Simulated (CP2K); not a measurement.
Crystal: TePt.

```
Pt Te
1.0
     3.55919    0.00000    0.00000
     0.00000    3.55919    0.00000
     0.00000    0.00000    3.55919
Pt Te
1 1
Cartesian
  0.0000 0.0000 0.0000
  1.7796 1.7796 1.7796
```

Measurements of this composition are mostly on another form, of space group No. 166.

Base run:

* Program: CP2K 2026.2
* Functional: RPBE
* Potentials or basis: POTENTIAL_UZH Pt GTH-PBE-q18, Te GTH-PBE-q6; TZVP-MOLOPT-PBE-GTH basis
* Density cutoff: 9184 eV
* k mesh: 8 × 8 × 8
* Occupations: fermi-dirac, width 0.05 eV
* Spin: no spin polarisation

Its results: band gap on the k mesh none (metal or under the smearing width); pressure -6.9 GPa.

Question: After a change of settings the same cell gave: band gap on the k mesh none (metal or under the smearing width); pressure 4.0 GPa. Which change was it?
A. functional from RPBE to PBE
B. functional from RPBE to PBEsol
C. functional from RPBE to SCAN
D. functional from RPBE to vdW-DF2

Answer: D.

Caveats: the potentials were made for another functional, which shifts forces and pressure; the basis of atomic orbitals isn't converged, which shifts pressures, moduli and gaps.

Not every run made on this cell is shown here.

Cost: 7 timed runs behind this (inputs of 2 atoms) took 19 to 39 s of wall time each (median 21 s), on one thread of Arm Neoverse V2. Of these: RPBE single point, 20 s; PBE single point, 20 s; PBEsol single point, 21 s; vdW-DF2 single point, 21 s; SCAN single point, 39 s. This isn't a like-for-like benchmark. The hosts were shared with other jobs.
